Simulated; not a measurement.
TiCdN: reading a single point

```
Ti N Cd
1.0
     3.68995   -0.04081   -0.01848
    -0.03481    3.20750    0.01783
    -0.03921    0.04436    7.84944
Ti N Cd
2 2 2
Direct
  0.00716 0.50252 0.07827
  0.49533 0.99115 0.91617
  0.99263 0.00519 0.94960
  0.49052 0.49896 0.04920
  0.00756 0.99132 0.32952
  0.50143 0.49617 0.67036
```

Level: r2SCAN, collinear spin; 500 eV; 5×6×3 (shifted by 0.5, 0.5, 0.5 steps) mesh; fermi-dirac occupations (width 0.0405 eV); the program, fixed geometry.

The state carries no moments; the state need not be the lowest.

Question: Is the cell too large or too small?

Answer: The pressure is 33.4 GPa (compression positive), so with the atoms held at these fractions the cell would first expand; the forces are large, so a full relaxation may end otherwise. The principal stresses 27.6, 31.2, 41.3 GPa differ, so its shape would change too.

Question: What is the formation energy?

Answer: -0.31 eV an atom against the elements' usual phases (free molecules for gases, crystals otherwise, with no correction for O₂ or N₂), so it is bound against them; other compounds may still compete. Relaxing would lower it.

Question: Metal or insulator?

Answer: It is a metal, with about 3.9 states/eV a cell as the mean within 0.25 eV of the Fermi level.

Question: What do density and ELF say about some of the short contacts?

Answer: Ti–N at 1.80 Å: least valence density 1.11 e/Å³ and ELF 0.35 there. Cd–Ti at 2.51 Å: least valence density 0.36 e/Å³ and ELF 0.22 there. Cd–N at 2.98 Å: least valence density 0.22 e/Å³ and ELF 0.24 there. These are pseudo-fields; inside the PAW spheres they differ from the all-electron ones.

Origin: a cell with some sites substituted, so it need not be a known compound. Caveats: the k mesh is coarse if the cell is a metal; atoms or cell far from equilibrium.

It took 5.4 min on 1 thread of Arm Neoverse V1, on a shared host, peak memory 0.7 GiB, starting from a saved density. The time holds forces, stress, Bader, DOS, ELF.
